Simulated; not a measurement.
Computed with DFT PBE, scalar-relativistic, plane waves, PAW. Settings: cutoff 420 eV, Γ-centred meshes spaced at most about 0.3 Å⁻¹, and about 0.25 Å⁻¹ or finer for metals (2π included), Gaussian smearing. No spin polarisation.

All energies are static (0 K, no zero-point motion).

Compare these two cells of HfHF₃, each relaxed at this level.

1. Space group Pm-3m (No. 221), cubic, a = 4.099 Å. Hf has 6 F at 2.05 Å; H is surrounded by 12 F at 2.90 Å (long against covalent radii, as for large ions); F is surrounded by 2 Hf at 2.05 Å, 4 H at 2.90 Å and 8 F at 2.90 Å.

2. Space group Pm-3m (No. 221), cubic, a = 3.589 Å. Hf is surrounded by 12 F at 2.54 Å; around H lie 6 F at 1.79 Å (long against covalent radii, as for large ions); F has 2 H at 1.79 Å, 4 Hf at 2.54 Å and 8 F at 2.54 Å.

Question: Which arrangement of the elements on these sites is preferred, and by what margin?

Answer: Cell 1 is lower, by 1.05 eV/atom. The two share one framework of sites and differ in which element sits where. Cell 1 has the cubic perovskite type, space group Pm-3m (No. 221), 13.8 Å³/atom and no gap on its mesh; cell 2 has the cubic perovskite type, space group Pm-3m (No. 221), 9.2 Å³/atom and no gap. Counting F or H atoms around Hf (for each partner element, those within 1.25 times its shortest distance or 1.15 times the sum of covalent radii, where it is the nearest in units of that sum or under 1.3), cell 1 has Hf 6 and cell 2 has Hf 12. The lower one is the more open, so pressure narrows the difference. Both come from invented guesses.

Spin–orbit coupling, which can matter for Hf, is left out. H stands nearly free of neighbours here, and without spin polarisation the energy of such atoms comes out too high. With hydrogen, zero-point motion can shift such differences by 10 meV/atom or more.
